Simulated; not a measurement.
Method: DFT PBE, scalar-relativistic, plane waves, PAW. All cells share a 420 eV cutoff and Γ-centred k meshes spaced about 0.3 Å⁻¹ or finer (0.25 for metals, 2π included). No spin polarisation in the final relaxations.

Each of these unrelaxed guesses is relaxed in cell and atoms within its symmetry. A guess keeps its type if space group and coordination stay and the shape of the cell changes little (axis ratios within about 15 %, angles within 6°); the volume may change.

1. Sn2Bi3O3

Space group I4/mmm (No. 139). a = 3.900 Å, b = 3.900 Å, c = 22.100 Å, α = 90.00°, β = 90.00°, γ = 90.00°
| atom | site | symmetry | x | y | z |
| --- | --- | --- | --- | --- | --- |
| Sn | 4e | 4mm | 0.5000 | 0.5000 | 0.1020 |
| Bi | 4e | 4mm | 0.0000 | 0.0000 | 0.1930 |
| Bi | 2a | 4/mmm | 0.0000 | 0.0000 | 0.0000 |
| O | 4d | -4m2 | 0.0000 | 0.5000 | 0.2500 |
| O | 2b | 4/mmm | 0.5000 | 0.5000 | 0.0000 |

2. Sc2GaAs3

Space group P-3m1 (No. 164). a = 3.860 Å, b = 3.860 Å, c = 9.390 Å, α = 90.00°, β = 90.00°, γ = 120.00°
| atom | site | symmetry | x | y | z |
| --- | --- | --- | --- | --- | --- |
| Sc | 2d | 3m. | 0.6667 | 0.3333 | 0.6567 |
| Ga | 1a | -3m. | 0.0000 | 0.0000 | 0.0000 |
| As | 1b | -3m. | 0.0000 | 0.0000 | 0.5000 |
| As | 2d | 3m. | 0.6667 | 0.3333 | 0.1667 |

3. Al2H

Space group Cmcm (No. 63). a = 9.137 Å, b = 4.930 Å, c = 4.617 Å, α = 90.00°, β = 90.00°, γ = 90.00°
| atom | site | symmetry | x | y | z |
| --- | --- | --- | --- | --- | --- |
| Al | 8g | ..m | 0.6845 | 0.3343 | 0.2500 |
| H | 4c | m2m | 0.0000 | 0.2963 | 0.2500 |

Task: Which keep their type?

Result: Guesses 1 and 2 keep their type.

| guess | kept | start group | end group | V start (Å³/atom) | V end | b/a and c/a, end over start | nearest neighbours start | nearest neighbours end |
| --- | --- | --- | --- | --- | --- | --- | --- | --- |
| 1 | yes | I4/mmm | I4/mmm | 21.0 | 21.4 | 1.00, 1.00 | Bi 4, O 2/4, Sn 1 | Bi 4, O 2/4, Sn 1 |
| 2 | yes | P-3m1 | P-3m1 | 20.2 | 20.4 | 1.00, 1.03 | As 6, Ga 6, Sc 6 | As 6, Ga 6, Sc 6 |
| 3 | no | Cmcm | Cmcm | 17.3 | 13.6 | 0.84, 0.86 | Al 10, H 12 | Al 1, H 2 |

Neighbours count within 15 % of an atom's shortest distance; end groups are read at 0.02 Å (0.05 Å in metals).

Spin–orbit coupling, which can matter for Bi, is left out. In Sn2Bi3O3 I4/mmm an odd number of electrons in the primitive cell allows no gap without spin; a larger cell or a magnetic state could open one. Cells relaxed within their symmetry can be saddle points.

In counts of neighbours, a slash parts the counts of unlike sites.

Timing: 6 of the runs behind this (PBE cell relaxation; inputs of 6 to 8 atoms) needed 17 s to 3.9 min of wall time each (median 52 s), on one thread of various AMD EPYC, Arm Neoverse and Intel Xeon processors. Launch command: `dft run input.yaml --threads 1 --pin off --max-ram 2560MiB --backend cpu --events-out ev --progress --plain --runs-dir out`. The hosts were shared with other jobs. The program was a development build.
